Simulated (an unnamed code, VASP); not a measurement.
Ni in VASP and in the unnamed code

Contents of INCAR:

```
PREC     = Accurate       # precision mode
ENCUT    = 520            # plane-wave cutoff, eV
EDIFF    = 1E-6           # SCF threshold, eV
ISMEAR   = -1             # smearing method
SIGMA    = 0.1            # smearing width, eV
LREAL    = F              # projectors in reciprocal space
LASPH    = T              # aspherical terms in the spheres
NELM     = 100            # most SCF steps
ALGO     = Fast           # electronic algorithm
ISIF     = 2              # what is computed and relaxed
LWAVE    = F              # write WAVECAR
LCHARG   = F              # write CHGCAR
GGA      = RE             # functional
NBANDS   = 28             # bands
```

Contents of KPOINTS:

```
Automatic mesh
0
Gamma
  16 16 5
```

Contents of POSCAR:

```
Ni
1.0
    2.4325214619      0.0000000000      0.0000000000
   -1.2162607309      2.1066253812      0.0000000000
    0.0000000000      0.0000000000      7.9699492232
Ni
4
Direct
    0.0000000000      0.0000000000      0.0000000000
    0.0000000000      0.0000000000      0.5000000000
    0.3333333333      0.6666666667      0.2500000000
    0.6666666667      0.3333333333      0.7500000000
```

Input for the unnamed code:

```yaml
crystal:
  lattice:
    - [2.4325214619, 0.0, 0.0]
    - [-1.2162607309, 2.1066253812, 0.0]
    - [0.0, 0.0, 7.9699492232]
  atoms:
    - { symbol: Ni, position: [0.0, 0.0, 0.0] }
    - { symbol: Ni, position: [0.0, 0.0, 0.5] }
    - { symbol: Ni, position: [0.3333333333, 0.6666666667, 0.25] }
    - { symbol: Ni, position: [0.6666666667, 0.3333333333, 0.75] }
hamiltonian:
  xc: revpbe
  pseudopotentials:
    kind: paw
    paw:
      Ni: "pseudopotentials/Ni.paw"
basis:
  ecutwfc: 420
  fft_grid_basis: typed
kpoints:
  mp_grid: { grid: [16, 16, 5], shift: [0, 0, 0] }
magnetization:
  spin_polarized: false
scf:
  occupations: { method: fermi_dirac, width: 0.1 }
  lower_state_search: "off"
output:
  stress: true
```

Alike in both runs: task single point; functional revPBE; k mesh 16 × 16 × 5; occupations fermi-dirac, width 0.1 eV; no spin polarisation.

|  | VASP | unnamed code |
| --- | --- | --- |
| version | VASP 6.6.1 | unnamed code |
| potentials or method | VASP PAW PBE potentials, release 64 (Ni) | plane waves (420 eV) with PAW, scalar-relativistic |
| plane-wave cutoff (eV) | 520 | 420 |
| valence electrons in the cell | 40 | 72 |

The unnamed code gave:

- pressure (GPa): 19.0
- largest component of the traceless stress (GPa): 0.05

Estimate VASP's values.

pressure (GPa): 18.9; largest component of the traceless stress (GPa): 0.06.

The two sets of potentials don't hold the same shells in valence.

Caveats: so large a pressure means that the cell lies far from this level's equilibrium, or that cutoff or potentials fall short (VASP); the potentials were made for another functional, which shifts forces and pressure (VASP); the run has no spin polarisation. Spin polarisation is off, so any magnetic state and its effect on volume and gap are missing.

Time and hardware:

|  | VASP | unnamed code |
| --- | --- | --- |
| wall time | not given | 3.3 s |
| run on | 1 core | 2 threads |
| processor | Intel Xeon Platinum 8488C (Sapphire Rapids) | Arm Neoverse V2 |
| launch command | `mpirun -np 1 vasp_std > vasp.out` | not recorded |

Each time is that of a single run on a host shared with other jobs, which can slow it. A time includes anything else that the run computed. The unnamed code was a development build. These times show the scale of the cost.
